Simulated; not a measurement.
## SnGeTe₂ polymorphs, one row open

All numbers below come from DFT PBE, scalar-relativistic, plane waves, PAW. Settings: cutoff 420 eV, Γ-centred meshes spaced at most about 0.3 Å⁻¹, and about 0.25 Å⁻¹ or finer for metals (2π included), Gaussian smearing. No spin polarisation.

All energies are static (0 K, no zero-point motion). Rows are sorted by volume; energies count from the lowest form computed. Coordination counts Te atoms around Ge and Sn (those within 1.25 times the shortest such distance or 1.15 times the sum of covalent radii, 1.27 where that leaves under three; a plus sign parts nearer from farther groups; the shortest distance is added where it exceeds 1.18 times the sum of covalent radii).

| row | form | source | atoms | coordination | V (Å³/atom) | gap on mesh (eV) | ΔE (meV/atom) |
| --- | --- | --- | --- | --- | --- | --- | --- |
| 1 | P4/mmm | invented | 4 | Sn 6, Ge 6 from 3.1 Å | 30.2 | 0 | 30 |
| 2 | R3m | invented | 4 | Sn 3+3, Ge 3+3 | 30.5 | 0.44 | 0 |
| 3 | P2_1/m | invented | 8 | Sn 6, Ge 4+2 | 30.7 | 0.36 | 13 |
| 4 | Pmc2_1 | invented | 8 | Sn 3+3, Ge 3 | 31.2 | 0.23 | ? |
| 5 | Pm | invented | 4 | Sn 6, Ge 3+3 | 31.4 | 0.16 | 8 |
| 6 | Pmn2_1 | invented | 8 | Sn 3+2+1, Ge 3 | 31.4 | 0.23 | 34 |

The cell of row 4:

```cif
data_structure
_symmetry_space_group_name_H-M 'Pmc2_1'
_symmetry_Int_Tables_number 26
_cell_length_a 4.3420
_cell_length_b 4.7372
_cell_length_c 12.1471
_cell_angle_alpha 90.000
_cell_angle_beta 90.000
_cell_angle_gamma 90.000
_cell_volume 249.85
loop_
_atom_site_label
_atom_site_type_symbol
_atom_site_symmetry_multiplicity
_atom_site_Wyckoff_symbol
_atom_site_fract_x
_atom_site_fract_y
_atom_site_fract_z
_atom_site_occupancy
Sn1 Sn 2 a 0.00000 0.14973 0.61658 1
Ge1 Ge 2 b 0.50000 0.36473 0.37249 1
Te1 Te 2 a 0.00000 0.24738 0.86308 1
Te2 Te 2 b 0.50000 0.28044 0.14785 1
```

Question: How far above the lowest form does the open row lie?

Answer: 34 meV/atom, which puts it level, within the accuracy, with row 1 and level, within the accuracy, with row 6. Counting Te atoms around Ge and Sn, row 4 has Sn 3+3, Ge 3 and the lowest form (row 2) has Sn 3+3, Ge 3+3.

An observed structure of this formula, if there is one, may be missing.

No dispersion correction is applied, so the spacing and binding between layers, chains or molecules are poorly described (Pmc2_1, Pmn2_1), and this can change margins and order among such cells. Spin–orbit coupling, which can matter for Te, is left out. Kohn–Sham gaps at this level usually fall short of measured ones. The missing spin–orbit coupling can work the other way here. The zero gap of P4/mmm may come from the functional, which often closes small gaps. Cells relaxed within their symmetry can be saddle points. Some candidate types were left out of the draw beforehand, so a known form may be missing.
